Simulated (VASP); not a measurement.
Set up this calculation in VASP 6.6.1, as the native input.

```
Task                   : single point
Functional             : PBE
Potentials or basis    : VASP PAW PBE potentials, release 64 (Rb_sv, H)
Cutoff                 : 520 eV
k mesh                 : 8 × 8 × 8
Occupations            : fermi-dirac, width 0.02 eV
Spin                   : no spin polarisation
Dipole correction      : no
Further INCAR settings : ALGO = Normal; EDIFF = 1e-06; NBANDS = 12
```

The structure of RbH lies in POSCAR:

```
RbH
1.0
    3.5684155806     -0.0719035739      0.0000000000
   -0.0719035739      3.5684155806      0.0000000000
    0.0000000000      0.0000000000      3.5684155806
Rb H
1 1
Direct
    0.0000000000      0.0000000000      0.0000000000
    0.5000000000      0.5000000000      0.5000000000
```

The cell was built by a generator and needn't be a form met in nature.

The cell isn't the ideal one: shear_xy strain -4.0%.

These files were run (other wordings do the same):

INCAR

```
PREC = Accurate ; ENCUT = 520
EDIFF = 1E-6 ; ISMEAR = -1
SIGMA = 0.02 ; LREAL = F
LASPH = T ; NELM = 100
ALGO = Normal ; ISIF = 2
LWAVE = F ; LCHARG = F
GGA = PE ; NBANDS = 12
```

KPOINTS

```
Automatic mesh
0
Gamma
  8 8 8
```

Potentials or basis: VASP PAW PBE potentials, release 64 (Rb_sv, H).

Run with:

```bash
$ cat potpaw_PBE.64/Rb_sv/POTCAR potpaw_PBE.64/H/POTCAR > POTCAR
$ mpirun -np 1 vasp_std > vasp.out
```

Results of the run:

```json
{
 "Pressure": "0.7 GPa",
 "Band gap on the k mesh": "2.36 eV, indirect (least direct gap 3.23 eV)"
}
```

It took 15 s on 1 thread of Intel(R) Xeon(R) 6975P-C (Granite Rapids), with other jobs on the host, peak memory 0.19 GiB.
